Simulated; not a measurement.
The calculation used DFT PBE, scalar-relativistic, plane waves, PAW. All cells share a 420 eV cutoff and Γ-centred k meshes spaced about 0.3 Å⁻¹ or finer (0.25 for metals, 2π included). No spin polarisation.

Temperature and zero-point effects are left out.

Two relaxed structures of Rb₃YP₂:

A. Space group P-3m1 (No. 164), trigonal, a = 4.440 Å, c = 16.159 Å. Around Rb on a site of symmetry -3m lie 6 Rb at 4.44 Å and 6 Rb at 5.33 Å; Rb on a site of symmetry 3m has 3 P at 3.31 Å, 3 Y at 4.26 Å, 6 Rb at 4.44 Å, 1 P at 4.71 Å and 3 Rb at 5.33 Å; Y is surrounded by 6 P at 2.88 Å, 6 Rb at 4.26 Å and 6 Y at 4.44 Å; around P lie 3 Y at 2.88 Å, 3 Rb at 3.31 Å and 3 P at 3.67 Å.

B. Space group Ibam (No. 72), orthorhombic, a = 7.801 Å, b = 15.362 Å, c = 7.468 Å. Around Rb on a site of symmetry 222 lie 4 P at 3.45 Å, 4 Rb at 3.68–3.73 Å and 2 Y at 3.90 Å; Rb on a site of symmetry 2 has 2 P at 3.42 Å, 5 Rb at 3.68–3.91 Å, 2 P at 3.77 Å and 1 Y at 4.00 Å; around Y lie 4 P at 2.80 Å, 2 Y at 3.73 Å and 4 Rb at 3.90–4.00 Å; P is surrounded by 2 Y at 2.80 Å, 4 Rb at 3.42–3.45 Å and 2 Rb at 3.77 Å.

Problem. Which form is favoured at zero pressure, and by what margin per atom?

Solution. B is lower, by 193 meV/atom. A has space group P-3m1 (No. 164), 46.0 Å³/atom and no gap on its mesh; B has space group Ibam (No. 72), 37.3 Å³/atom and a gap of 0.98 eV. Counting P atoms around Rb and Y (those within 1.25 times the shortest such distance or 1.15 times the sum of covalent radii, 1.27 where that leaves under three; a plus sign parts nearer from farther groups; the shortest distance is added where it exceeds 1.18 times the sum of covalent radii; a slash parts the counts of unlike sites), A has Rb 3/6 from 7.2 Å, Y 6 and B has Rb 2+2/4, Y 4. The denser one is the lower, and pressure would at first widen the difference. Both come from trial cells of a structure search.

Kohn–Sham gaps at this level usually fall short of measured ones. With atoms moved at random, B came back. A had no clear such test and can be a saddle point.

Run times: of two of the runs behind this (PBE cell relaxation; inputs of 6 to 12 atoms), the shorter took 2 min of wall time and the longer 6.4 min, on one thread of Arm Neoverse V2. Launch command: `dft run input.yaml --threads 1 --pin off --max-ram 2560MiB --backend cpu --events-out ev --progress --plain --runs-dir out`. The hosts were shared, so the times are rough. The program was a development build.
